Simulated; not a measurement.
Method: DFT PBE, scalar-relativistic, plane waves, PAW, and for the lanthanide a 4f-in-core norm-conserving potential. Cutoff 630 eV, Γ-centred meshes of about 0.25 Å⁻¹ or finer for metals and 0.3 Å⁻¹ for insulators (2π included), Gaussian smearing. No spin polarisation.

Temperature and zero-point effects are left out.

Compare these two cells of DyI3, each relaxed at this level.

A. Space group P-62m (No. 189), hexagonal, a = 8.027 Å, c = 3.987 Å. Around Dy lie 6 I at 3.05 Å and 2 Dy at 3.99 Å; around I lie 2 Dy at 3.05 Å.

B. Space group P4/nmm (No. 129), tetragonal, a = 8.526 Å, c = 6.030 Å. Dy is surrounded by 6 I at 3.01–3.02 Å; I on a site of symmetry 2/m has 2 Dy at 3.01 Å; I on a site of symmetry 4mm has 2 Dy at 3.01–3.02 Å.

Question: Which form is favoured at zero pressure, and by what margin per atom?

Answer: A is lower, by 97 meV/atom. A has space group P-62m (No. 189), 55.6 Å³/atom and a gap of 2.23 eV on its mesh; B has space group P4/nmm (No. 129), 54.8 Å³/atom and a gap of 2.19 eV. Both come from trial cells of a structure search.

Weakly bound directions are ill-defined at this level, which has no dispersion term (P-62m), and this can change margins and order among such cells. Spin–orbit coupling, which can matter for I, is left out. Kohn–Sham gaps at this level usually fall short of measured ones. The missing spin–orbit coupling can work the other way here. With atoms moved at random, B (by 27 meV/atom) fell into a lower structure. A had no clear such test and can be a saddle point.

The lanthanide is trivalent by construction, without f bands, f moments or other valences.

Wall-clock times, where recorded: PBE cell relaxation (2 runs, 4 to 8 atoms), 4.9 to 12 min each on one thread; PBE phonon run, 22 min on 3 threads. They ran on Arm Neoverse V2. Launch command of the longest: `dft run input.yaml --threads 3 --pin off --max-ram 8448MiB --backend cpu --events-out ev --progress --plain --runs-dir out`. Each time covers all that its run computed. The hosts were shared, and the program was a development build.
